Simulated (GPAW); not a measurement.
CrN:

```
Cr N
1.0
     2.60648    0.00000    0.00000
     0.00000    2.60648    0.00000
     0.00000    0.00000    2.60648
Cr N
1 1
Cartesian
  0.0000 0.0000 0.0000
  1.3032 1.3032 1.3032
```

The cell comes from a database or a generator and needn't be the stable form of this composition.

Base run:

```yaml
Program: GPAW 26.7.0
Functional: LDA
Potentials_or_basis: the program's PAW data sets (release 1.2.1) made for this functional
Cutoff: 600 eV
Basis: pw
k_mesh: 7 × 7 × 7
Occupations: gaussian, width 0.05 eV
Spin: collinear spin, ferromagnetic start
Starting_moments: "[3.0, 0.0] μB"
Hubbard_terms: Cr d U = 8 eV
```

Its results: band gap on the k mesh none (metal or under the smearing width); pressure 10.8 GPa; net moment 3.17 μB per cell; site moments Cr +3.75; N -0.39 μB.

Q: The run is repeated on the same cell with these changes: start of the occupation matrix from atoms to random. What comes out?

A: Band gap on the k mesh none (metal or under the smearing width); pressure -38.7 GPa; net moment 0.61 μB per cell; site moments Cr +0.54; N +0.12 μB.

Caveats: the cutoff is short for stress and forces, so pressures can be off by a GPa or more; a cell with one magnetic atom can't hold antiferromagnetic order, which such compounds often take; the occupation matrix was held by a function in the script for the first cycles and then freed (some runs); the end state hangs on it (some runs); the pressure on the cell as given is tens of GPa (some runs).

Of two timed runs behind this (inputs of 2 atoms), the shorter took 13 s of wall time and the longer 3.9 min, on one thread of Intel Xeon at 2.7 GHz. The hosts were shared with other jobs.
